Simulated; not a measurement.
GaBAs2 as one 8-atom ordering (Pmn2_1) on the zincblende lattice at its r2SCAN geometry, run at 2 levels of theory. Values at 0 K without nuclear motion; no magnetic order is allowed, and the phase may be a hypothetical one.

The PBE+SOC input:
```yaml
crystal:
  lattice:
    - [3.6676337635, 0.0, 0.0]
    - [0.0, 7.4474812604, 0.0]
    - [0.0, 0.0, 5.2184732237]
  atoms:
    - { symbol: B, position: [0.0, 0.6064647443, 0.0074697358] }
    - { symbol: As, position: [0.5, 0.5999373095, 0.7822874584] }
    - { symbol: B, position: [0.5, 0.3935352557, 0.5074697358] }
    - { symbol: As, position: [0.0, 0.4000626905, 0.2822874584] }
    - { symbol: Ga, position: [0.0, 0.1380005777, 6.13329e-05] }
    - { symbol: As, position: [0.5, 0.152980226, 0.710181473] }
    - { symbol: Ga, position: [0.5, 0.8619994223, 0.5000613329] }
    - { symbol: As, position: [0.0, 0.847019774, 0.210181473] }
kpoints:
  mp_grid: { grid: [8, 4, 6] }
  band_path:
    path:
      - [0.0, 0.0, 0.0]
      - [0.5, 0.0, 0.0]
      - [0.5, 0.5, 0.0]
      - [0.0, 0.5, 0.0]
      - [0.0, 0.0, 0.5]
      - [0.5, 0.0, 0.5]
      - [0.5, 0.5, 0.5]
      - [0.0, 0.5, 0.5]
      - [0.0, 0.0, 0.130208]
    npoints: 1
hamiltonian:
  xc: pbe
scf:
  occupations: { method: fermi_dirac, width: 0.02 }
  n_extra_bands: 12
magnetization:
  noncollinear: true
  spin_orbit: true
output:
  forces: true
  stress: true
  eigenvalues: true
```

Main results, then, where recorded, the levels near the gap in eV from the Fermi energy (columns number the bands from 0), one row a point of the path (Γ, X, S, Y, Z, U, R, T, Γ–Z (0.26)):
```
Crystal: 8 atoms, lattice volume = 142.541 Å³
Symmetry: 4 space group operations + 4 with time reversal
Magnetic group: BNS 31.124 (UNI 222)
```
```
Basis set: ecut = 420 eV, 2781 PW (Γ)
Bands: 104, of which v1, the nominal top of the filled ones, is band 92 counted from 1 (91 counted from 0)
k-points: 60 of 192 (time reversal used)
Free energy (F): -27303.491005 eV
Fermi energy:    10.259752 eV
--- Forces (eV/Å), atoms counted from 1 ---
  atom   1  B       0.00000    -0.01334    -0.04510
  atom   2  As      0.00000    -0.09702      0.11941
  atom   3  B       0.00000      0.01334    -0.04510
  atom   4  As      0.00000      0.09702      0.11941
  atom   5  Ga      0.00000      0.00266      0.08367
  atom   6  As      0.00000      0.12789    -0.15798
  atom   7  Ga      0.00000    -0.00266      0.08367
  atom   8  As      0.00000    -0.12789    -0.15798
--- Stress (GPa, compression-positive) ---
        2.266203       0.000000       0.000000
        0.000000       2.581800       0.000000
        0.000000       0.000000       2.604579
  P = ⅓ Tr σ = 2.4842 GPa (24.842 kbar)
```

With PBE+SOC the valence top lies at Γ and the conduction bottom at Γ–Z (0.26 of the way from Γ), 0.42 eV higher; the smallest vertical gap, at Γ, is 0.44 eV.

Problem. In the first input these blocks are replaced (the band path and keys that only write files left aside):
```yaml
kpoints:
  mp_grid: { grid: [4, 2, 4] }
hamiltonian:
  xc: pbe0
scf:
  occupations: { method: fixed }
  n_extra_bands: 6
```
(magnetization left out)
What comes out?

Solution.
```
Basis set: ecut = 420 eV, 2781 PW (Γ)
Bands: 52, of which v1, the nominal top of the filled ones, is band 46 counted from 1 (45 counted from 0)
k-points: 18 of 32 (time reversal used)
hybrid outer 1: dexx = +4.641e-2 eV, tail = 2.70e-4 eV
hybrid outer 2: dexx = +8.525e-6 eV, tail = 1.84e-7 eV, Δε = 4.37e-3 eV, ΔF = 9.12e-3 eV/Å
hybrid outer 3: dexx = +2.500e-9 eV, tail = 2.09e-9 eV, Δε = 7.94e-5 eV, ΔF = 4.83e-5 eV/Å
Free energy (F): -27308.832190 eV
Fermi energy:    9.313508 eV
--- Forces (eV/Å), atoms counted from 1 ---
  atom   1  B       0.00000      0.04072    -0.00244
  atom   2  As      0.00000    -0.01836      0.09374
  atom   3  B       0.00000    -0.04072    -0.00244
  atom   4  As      0.00000      0.01836      0.09374
  atom   5  Ga      0.00000    -0.01932      0.01548
  atom   6  As      0.00000      0.07458    -0.10677
  atom   7  Ga      0.00000      0.01932      0.01548
  atom   8  As      0.00000    -0.07458    -0.10677
--- Stress (GPa, compression-positive) ---
        0.122043       0.000000       0.000000
        0.000000       0.403849       0.000000
        0.000000       0.000000      -0.923330
  P = ⅓ Tr σ = -0.1325 GPa (-1.325 kbar)
```
```tsv
band_42	band_43	band_44	band_45	band_46	band_47	band_48
-1.553	-0.573	-0.508	0.000	1.791	2.167	2.984
-3.894	-3.894	-2.080	-2.080	2.100	2.100	2.355
-3.895	-3.895	-3.324	-3.324	3.186	3.186	4.010
-2.564	-1.971	-1.000	-0.075	2.186	3.088	4.054
-1.874	-1.874	-1.203	-1.203	2.051	2.051	3.295
-2.067	-2.067	-1.982	-1.982	2.334	2.334	5.032
-3.130	-3.130	-2.940	-2.940	4.085	4.085	4.346
-2.163	-2.163	-1.316	-1.316	3.090	3.090	4.362
-1.522	-1.144	-0.859	-0.244	1.764	2.395	3.230
```
With PBE0 the valence top lies at Γ and the conduction bottom at Γ–Z (0.26 of the way from Γ), 1.76 eV higher; the smallest vertical gap, at Γ, is 1.79 eV. The mean stress is close to zero (-0.1 GPa). The stress of a hybrid is loosely converged here.

Small level splittings and stresses of the hybrids carry the error of their coarser meshes.

Totals of different functionals, or with and without spin-orbit coupling, can't be compared.

Only the levels marked +SOC include spin-orbit coupling.

The meshes of the hybrids are coarse, so their gaps aren't converged to the digits shown.

Run times: 5 timed runs behind this (inputs of 8 atoms) took 25 s to 2 min of wall time each (median 62 s), on 4 threads of Arm Neoverse V2. Of these: PBE band structure, 25 s; PBE relaxation, 53 s; r2SCAN relaxation, 62 s; PBE0 single point, 2 min. Launch command: `dft run input.yaml --threads 4 --pin off --max-ram 6451MiB --backend cpu --events-out ev --progress --plain --runs-dir out`. The times give a sense of scale, and aren't a controlled comparison. The hosts were shared, so the times are rough. The program was a development build.
